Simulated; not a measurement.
Stackings of close-packed layers of MgSe (tetrahedral net, letters for double layers), each relaxed to a stress under 0.05 GPa; h and k mark layers whose two neighbours have the same or different letters; energies count from the stacking AB (P6_3mc).

These are results of an electronic-structure code, DFT PBE, scalar-relativistic, plane waves, PAW, not measurements.

Plane waves to 420 eV, a k mesh through Γ of 6×6×3 on the computed 6-atom cell and Gaussian smearing (0.02 eV); no spin polarisation.

Start (ABC (kkk)):

```xyz
6
Lattice="4.2566 0.0000 0.0000 -2.1283 3.6863 0.0000 0.0000 0.0000 10.3015" Properties=species:S:1:pos:R:3 pbc="T T T"
Mg    0.0000    0.0000    0.0000
Se    0.0000    0.0000    2.5754
Mg    0.0000    2.4575    3.4338
Se    0.0000    2.4575    6.0092
Mg    2.1283    1.2288    6.8677
Se    2.1283    1.2288    9.4430
```

**Question.** Relax it.

**Answer.** The free energy falls by 1 meV/atom.

- excess energy (meV/atom): 5.2
- spacing of like layers (Å): 3.461
- a (Å): 4.240
- gap on the mesh (eV): 2.54

Relaxed structure:
```yaml
crystal:
  lattice:
    - [4.23985, 0.00000, 0.00000]
    - [-2.11993, 3.67182, 0.00000]
    - [0.00000, 0.00000, 10.38250]
  atoms:
    - { symbol: Mg, position: [0.00000, 0.00000, 0.99998] }
    - { symbol: Se, position: [0.00000, 0.00000, 0.25002] }
    - { symbol: Mg, position: [0.33333, 0.66667, 0.33332] }
    - { symbol: Se, position: [0.33333, 0.66667, 0.58335] }
    - { symbol: Mg, position: [0.66667, 0.33333, 0.66665] }
    - { symbol: Se, position: [0.66667, 0.33333, 0.91668] }
```

An odd mesh misses points on the zone edge, so a gap read on it can be too wide.

The run took 50 s on 1 thread of AMD EPYC 7R43 64-Core Processor (Zen 3), on a shared host, peak memory 0.53 GiB.

The reference crystal is the wurtzite form of MgSe, which isn't its usual structure.